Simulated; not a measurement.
# As started on an O site in rocksalt BaO, 64 atoms, charge 0

All numbers come from an electronic-structure code (PAW, plane waves, no spin–orbit coupling) at the single k point (¼, ¼, ¼) without its symmetry partners. The atoms were relaxed with PBEsol in a fixed cell; other functionals are single points on those atoms unless said otherwise. The valence top and gap of the host come from its small cell on a dense mesh, with the band extrema sought between the mesh points, lined up by the mean potential, PBEsol gap 1.84 eV, HSE06 (atoms relaxed with HSE06) gap 3.22 eV.

Relaxed structure:

```cif
data_structure
_symmetry_space_group_name_H-M 'P 1'
_symmetry_Int_Tables_number 1
_cell_length_a 10.9808
_cell_length_b 10.9808
_cell_length_c 10.9808
_cell_angle_alpha 90.000
_cell_angle_beta 90.000
_cell_angle_gamma 90.000
_cell_volume 1324.03
loop_
_atom_site_label
_atom_site_type_symbol
_atom_site_fract_x
_atom_site_fract_y
_atom_site_fract_z
_atom_site_occupancy
O1 O 0.25096 0.99681 0.00084 1
O2 O 0.26232 0.99512 0.50196 1
O3 O 0.26225 0.49472 0.99851 1
O4 O 0.75233 0.99876 0.00032 1
O5 O 0.75643 0.99626 0.50052 1
O6 O 0.75656 0.49930 0.99817 1
O7 O 0.75876 0.49318 0.49651 1
O8 O 0.99943 0.25070 0.00044 1
O9 O 0.99951 0.24444 0.50053 1
O10 O 0.00047 0.74876 0.00038 1
O11 O 0.99943 0.75110 0.50069 1
O12 O 0.49965 0.24933 0.99995 1
O13 O 0.51304 0.23996 0.50077 1
O14 O 0.49956 0.75115 0.00044 1
O15 O 0.50985 0.75098 0.50157 1
O16 O 0.99999 0.00032 0.25196 1
O17 O 0.99958 0.00034 0.75025 1
O18 O 0.99976 0.50111 0.24694 1
O19 O 0.99921 0.50153 0.75303 1
O20 O 0.49921 0.99972 0.24993 1
O21 O 0.50007 0.00059 0.75226 1
O22 O 0.51346 0.50208 0.24209 1
O23 O 0.51031 0.50290 0.75243 1
O24 O 0.24479 0.24192 0.24515 1
O25 O 0.24538 0.23979 0.75533 1
O26 O 0.24545 0.75210 0.24359 1
O27 O 0.24658 0.75011 0.75208 1
O28 O 0.74839 0.24893 0.24882 1
O29 O 0.74881 0.24981 0.75107 1
O30 O 0.74852 0.75088 0.24990 1
O31 O 0.74873 0.74960 0.74961 1
As1 As 0.26863 0.48970 0.49625 1
Ba1 Ba 0.99600 0.00280 0.00110 1
Ba2 Ba 0.99156 0.99957 0.50056 1
Ba3 Ba 0.99178 0.50029 0.99993 1
Ba4 Ba 0.98584 0.50349 0.50197 1
Ba5 Ba 0.49938 0.00375 0.00209 1
Ba6 Ba 0.50320 0.99995 0.50017 1
Ba7 Ba 0.50312 0.49965 0.00026 1
Ba8 Ba 0.52975 0.50853 0.50575 1
Ba9 Ba 0.25046 0.24602 0.99997 1
Ba10 Ba 0.23760 0.22259 0.49861 1
Ba11 Ba 0.24970 0.75644 0.00028 1
Ba12 Ba 0.24231 0.76810 0.50153 1
Ba13 Ba 0.74308 0.24924 0.00088 1
Ba14 Ba 0.75023 0.24607 0.50050 1
Ba15 Ba 0.74420 0.75326 0.00178 1
Ba16 Ba 0.75076 0.75739 0.50041 1
Ba17 Ba 0.25030 0.99940 0.24518 1
Ba18 Ba 0.24988 0.99981 0.75574 1
Ba19 Ba 0.23824 0.50307 0.22562 1
Ba20 Ba 0.24206 0.50534 0.77125 1
Ba21 Ba 0.74299 0.00277 0.24879 1
Ba22 Ba 0.74429 0.00379 0.75294 1
Ba23 Ba 0.75041 0.50008 0.24559 1
Ba24 Ba 0.75052 0.49992 0.75682 1
Ba25 Ba 0.99758 0.25059 0.24999 1
Ba26 Ba 0.99932 0.25102 0.75085 1
Ba27 Ba 0.99671 0.75269 0.24915 1
Ba28 Ba 0.99602 0.75321 0.75280 1
Ba29 Ba 0.49079 0.26047 0.25999 1
Ba30 Ba 0.49054 0.25695 0.74234 1
Ba31 Ba 0.49361 0.74489 0.25450 1
Ba32 Ba 0.49619 0.74977 0.74935 1
```

Chemical potentials μ are those of reference phases of the elements at zero temperature by the same functional (the usual solids, diamond for C, grey Sn, and the molecules H2, N2, O2, F2, Cl2, Br2 and S8).

```csv
functional,E(defect) − E(host) − Σ nμ + q·E_VBM (eV),monopole (eV),alignment (eV),formation energy at E_F = VBM (eV),moment (μB),"wall time, shared host"
PBEsol,6.02,0.00,0.00,6.02,1.0,17 s on NVIDIA GB200 (relaxation)
HSE06 (atoms relaxed with HSE06),6.16,0.00,0.00,6.16,1.0,2.4 min on NVIDIA GB200 (relaxation)
```

HSE06 (atoms relaxed with HSE06) one-electron levels near the gap (the ten most localised at most), from the host's valence top:

```tsv
level (eV)	spin	filling	atoms sharing it	element of the atom with most weight
-0.21	down	1.00	24.6	spread
-0.21	up	1.00	24.8	spread
-0.20	up	1.00	27.3	spread
-0.20	down	1.00	27.3	spread
0.32	up	1.00	3.0	As
0.84	up	1.00	2.8	As
0.86	up	1.00	2.7	As
1.08	down	1.00	2.7	As
1.09	down	1.00	2.6	As
2.30	down	0.00	2.6	As
```

PBEsol tends to spread a hole over several anions where a hybrid would trap it on one, and single points on PBEsol atoms lack that distortion.

All elements are taken at their own reference at once; growth conditions shift these energies, within the limits that competing phases set.

One k point and a cell of this size can leave errors of several tenths of an eV in such numbers.
